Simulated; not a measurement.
Theory: DFT PBE, scalar-relativistic, plane waves, PAW. The screen uses 420 eV, coarse Γ-centred meshes (up to 0.6 Å⁻¹ on the start cell), Gaussian smearing of 0.2 eV, tolerances of 0.08 eV/Å and 0.8 GPa and 16 steps at most, with the symmetry of each start kept. No spin polarisation. Energies are free energies per atom, good to about 0.1 eV/atom between metallic cells, end volumes are rough, and groups of ends are read at 0.1 Å.

Two unrelaxed guesses for HfZr4C3:

Cell 1.

```cif
data_structure
_symmetry_space_group_name_H-M 'R-3m:H'
_symmetry_Int_Tables_number 166
_cell_length_a 3.3000
_cell_length_b 3.3000
_cell_length_c 39.8000
_cell_angle_alpha 90.000
_cell_angle_beta 90.000
_cell_angle_gamma 120.000
_cell_volume 375.35
loop_
_atom_site_label
_atom_site_type_symbol
_atom_site_symmetry_multiplicity
_atom_site_Wyckoff_symbol
_atom_site_fract_x
_atom_site_fract_y
_atom_site_fract_z
_atom_site_occupancy
Zr1 Zr 6 c 0.66667 0.33333 0.13333 1
Zr2 Zr 6 c 0.33333 0.66667 0.06667 1
Hf1 Hf 3 a 0.00000 0.00000 0.00000 1
C1 C 6 c 0.00000 0.00000 0.10000 1
C2 C 3 b 0.33333 0.66667 0.16667 1
```

Cell 2.

```cif
data_structure
_symmetry_space_group_name_H-M 'I4/mcm'
_symmetry_Int_Tables_number 140
_cell_length_a 9.8000
_cell_length_b 9.8000
_cell_length_c 5.1000
_cell_angle_alpha 90.000
_cell_angle_beta 90.000
_cell_angle_gamma 90.000
_cell_volume 489.80
loop_
_atom_site_label
_atom_site_type_symbol
_atom_site_symmetry_multiplicity
_atom_site_Wyckoff_symbol
_atom_site_fract_x
_atom_site_fract_y
_atom_site_fract_z
_atom_site_occupancy
Zr1 Zr 16 k 0.72300 0.57400 0.00000 1
Hf1 Hf 4 b 0.00000 0.50000 0.75000 1
C1 C 4 a 0.00000 0.00000 0.75000 1
C2 C 8 h 0.83500 0.33500 0.00000 1
```

Question: Which is lower as given, and which after relaxing?

Answer: As given, cell 1 is lower by 0.84 eV/atom. Relaxed, cell 1 is lower by 0.65 eV/atom, so the order holds. Cell 1 goes from R-3m at 15.6 Å³/atom to R-3m at 16.0 Å³/atom and gains 0.02 eV/atom. Cell 2 goes from I4/mcm at 15.3 Å³/atom to I4/mcm at 14.7 Å³/atom and gains 0.21 eV/atom. The closest pair in cell 1 goes from Zr–C at 2.32 Å to Zr–C at 2.26 Å. The closest pair in cell 2 goes from C–C and Hf–Hf at 2.55 Å to Zr–C at 2.46 Å. At the end: counting C atoms around Hf and Zr (those within 1.25 times the shortest such distance or 1.15 times the sum of covalent radii, 1.27 where that leaves under three; a plus sign parts nearer from farther groups; the shortest distance is added where it exceeds 1.18 times the sum of covalent radii; a slash parts the counts of unlike sites), cell 1 has Hf 2 from 3.9 Å, Zr 3/6 and cell 2 has Hf 4, Zr 4+2.

These runs have no spin–orbit coupling, which can matter for Hf.

Timing: of two of the runs behind this (PBE cell relaxation; inputs of 8 to 16 atoms), the shorter took 78 s of wall time and the longer 2.1 min, on one thread of Arm Neoverse V2. Launch command: `dft run input.yaml --threads 1 --pin off --max-ram 2560MiB --backend cpu --events-out ev --progress --plain --runs-dir out`. The hosts were shared with other jobs. The program was a development build.
